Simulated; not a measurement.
The calculation used an electronic-structure code, DFT PBE, scalar-relativistic, plane waves, PAW, and for the lanthanide a 4f-in-core norm-conserving potential. All cells share a 630 eV cutoff and Γ-centred k meshes spaced about 0.3 Å⁻¹ or finer (0.25 for metals, 2π included). No spin polarisation.

This relaxed Dy3C cell comes from a structure search over trial cells.

```yaml
crystal:
  lattice:
    - [-1.80859, 1.80859, 7.35241]
    - [1.80859, -1.80859, 7.35241]
    - [1.80859, 1.80859, -7.35241]
  atoms:
    - { symbol: Dy, position: [0.16299, 0.16299, 0.00000] }
    - { symbol: Dy, position: [0.83701, 0.83701, 0.00000] }
    - { symbol: Dy, position: [0.50000, 0.50000, 0.00000] }
    - { symbol: C, position: [0.00000, 0.00000, 0.00000] }
```

Question: Is this structure dynamically stable?

Answer: As far as tested, yes. The phonons at Γ show no imaginary mode. (Phonon run: 14×14×14 k mesh, Gaussian smearing of 0.10 eV.) After random moves of the atoms it relaxes back. Other q points weren't tested. The optical modes at Γ run from 78 to 416 cm⁻¹. Dy on a site of symmetry 4mm has 1 C at 2.40 Å and 12 Dy at 3.51–3.62 Å; around Dy on a site of symmetry 4/mmm lie 4 C at 2.56 Å and 12 Dy at 3.51–3.62 Å; C has 2 Dy at 2.40 Å and 4 Dy at 2.56 Å.

An odd number of valence electrons (the lanthanide is held trivalent, its 4f shell in the core) allows no gap without spin; another valence of the lanthanide, a larger cell or a magnetic state could open one. Phonons of metals hang on the k mesh and the smearing.

The lanthanide is trivalent by construction, without f bands, f moments or other valences.

Wall time of the runs, where recorded: PBE cell relaxation (4 atoms), 8.7 min on one thread; PBE phonon run, 15 min on 3 threads. They ran on Arm Neoverse V1. Launch command of the longer: `dft run input.yaml --threads 3 --pin off --max-ram 8448MiB --backend cpu --events-out ev --progress --plain --runs-dir out`. Each time covers all that its run computed. The hosts were shared with other jobs. The program was a development build.
